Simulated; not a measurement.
## Infrared modes and screening in BeSe (h-MgO type)

Perturbation theory with PBEsol in a PAW code on the PBEsol cell, ground state and force constants on a 6×6×4 mesh. Spin-unpolarised throughout. Whether this structure exists isn't addressed.

Space group P6_3/mmc (No. 194), hexagonal; conventional cell a = 3.679 Å, c = 6.531 Å, 19.14 Å³ an atom. Around Be lie 3 Se at 2.12 Å; around Se lie 3 Be at 2.12 Å.

```cif
data_structure
_symmetry_space_group_name_H-M 'P6_3/mmc'
_symmetry_Int_Tables_number 194
_cell_length_a 3.6792
_cell_length_b 3.6792
_cell_length_c 6.5305
_cell_angle_alpha 90.000
_cell_angle_beta 90.000
_cell_angle_gamma 120.000
_cell_volume 76.56
loop_
_atom_site_label
_atom_site_type_symbol
_atom_site_symmetry_multiplicity
_atom_site_Wyckoff_symbol
_atom_site_fract_x
_atom_site_fract_y
_atom_site_fract_z
_atom_site_occupancy
Be1 Be 2 c 0.33333 0.66667 0.25000 1
Se1 Se 2 d 0.66667 0.33333 0.25000 1
```

Optical modes without the longitudinal term (negative means imaginary):
```tsv
ω (cm⁻¹)	degeneracy	IR intensity, summed over the level ((D/Å)²/amu)
-260	1	16.16
-190	1	0.00
57	2	0.00
100	1	0.00
631	2	42.84
634	2	0.00
```

2 optical levels at Γ are imaginary (260i, 190i cm⁻¹, printed negative): the cell isn't a minimum and would distort. By the program's warning the force constants, and with them frequencies and ε⁰, aren't converged on this mesh. Of the real levels 1 is infrared active, the strongest at 631 cm⁻¹.

The electronic dielectric tensor ε∞ is 5.92 along x and y, 6.59 along z. Born charges, averaged over directions: Be +1.85, Se -1.85 e.

For comparison, on the r2SCAN cell the mean ε∞ is 4.54 with r2SCAN (ground state on 6×6×4; least gap 3.90 eV), 4.95 with PBE (ground state on 6×6×4; least gap 3.36 eV).

The runs are scalar-relativistic, without spin-orbit coupling.

Run times: 8 timed runs behind this took 25 s to 3.7 min of wall time each (median 1.9 min), on 2 threads (processor not recorded). Among them: PBE band structure (4 atoms), 25 s; r2SCAN single point (4 atoms), 35 s; PBEsol relaxation (4 atoms), 53 s; r2SCAN relaxation (4 atoms), 1.8 min; PBEsol phonon run, 2.9 min; PBE relaxation (4 atoms), 3.6 min. Each time covers all that its run computed. The program was a development build.
